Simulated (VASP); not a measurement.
# A VASP 6.6.1 single-point calculation on GeSe

INCAR

```
EDIFF = 1E-7
ISMEAR = -1
LWAVE = .FALSE.
ENCUT = 520
LASPH = .TRUE.
NSW = 0
GGA = PE
NELM = 67
NBANDS = 17
SIGMA = 0.02
LCHARG = .FALSE.
IBRION = -1
LREAL = .FALSE.
ISIF = 2
PREC = Accurate
```

KPOINTS

```
KPOINTS created by Atomic Simulation Environment
0
Gamma
12 12 12
0 0 0
```

POSCAR

```
Ge Se
 1.0000000000000000
     0.0000000000000000    2.8952172824000000    2.8952172824000000
     2.8952172824000000    0.0000000000000000    2.8952172824000000
     2.8952172824000000    2.8952172824000000    0.0000000000000000
 Ge  Se
   1   1
Cartesian
  0.0000000000000000  0.0000000000000000  0.0000000000000000
  2.8952172824000000  2.8952172824000000  2.8952172824000000
```

The recommended PBE PAW datasets give the neutral cell 20 valence electrons.

Command

```
mpirun -np 1 vasp_std
```

Q: How does this run end, and what does it give?

A: It converged. Results: gap between bands v and c on the k mesh 0.14 eV; least direct gap on the k mesh 0.14 eV; pressure -3.3 GPa. Band v is the last that the valence electrons fill when counted band by band, and c is the next.

OSZICAR

```
N       E                     dE             d eps       ncg     rms          rms(c)
DAV:   1     0.117138707267E+03    0.11714E+03   -0.10083E+04  2660   0.233E+03
DAV:   2     0.635432952880E+01   -0.11078E+03   -0.10669E+03  2697   0.452E+02
DAV:   3    -0.815429413372E+01   -0.14509E+02   -0.14390E+02  2885   0.102E+02
DAV:   4    -0.854487466247E+01   -0.39058E+00   -0.39022E+00  2955   0.168E+01
DAV:   5    -0.855011186581E+01   -0.52372E-02   -0.52368E-02  3087   0.234E+00    0.268E+00
DAV:   6    -0.840983034989E+01    0.14028E+00   -0.39380E-01  3553   0.376E+00    0.154E+00
DAV:   7    -0.841198238522E+01   -0.21520E-02   -0.55634E-02  2715   0.114E+00    0.829E-01
DAV:   8    -0.841446854550E+01   -0.24862E-02   -0.82457E-03  3197   0.101E+00    0.152E-01
DAV:   9    -0.841417531163E+01    0.29323E-03   -0.14012E-03  3401   0.400E-01    0.489E-02
DAV:  10    -0.841423981345E+01   -0.64502E-04   -0.14699E-04  2988   0.961E-02    0.170E-02
DAV:  11    -0.841424289915E+01   -0.30857E-05   -0.18665E-05  3319   0.609E-02    0.300E-03
DAV:  12    -0.841424311192E+01   -0.21278E-06   -0.17585E-06  3314   0.170E-02    0.104E-03
DAV:  13    -0.841424298766E+01    0.12426E-06   -0.12991E-07  2335   0.451E-03    0.491E-04
DAV:  14    -0.841424295412E+01    0.33537E-07   -0.22542E-08  1802   0.113E-03
   1 F= -.84142430E+01 E0= -.84142315E+01  d E =-.229623E-04
```

On sound settings PBE gives a gap of 0.14 eV on its mesh and a pressure of -3.3 GPa for the intended cell.

The VASP run behind this (2 atoms in its input) took 41 s (wall time) on one MPI rank of Intel Xeon Platinum 8488C. The host was shared with other jobs, which can slow a run.
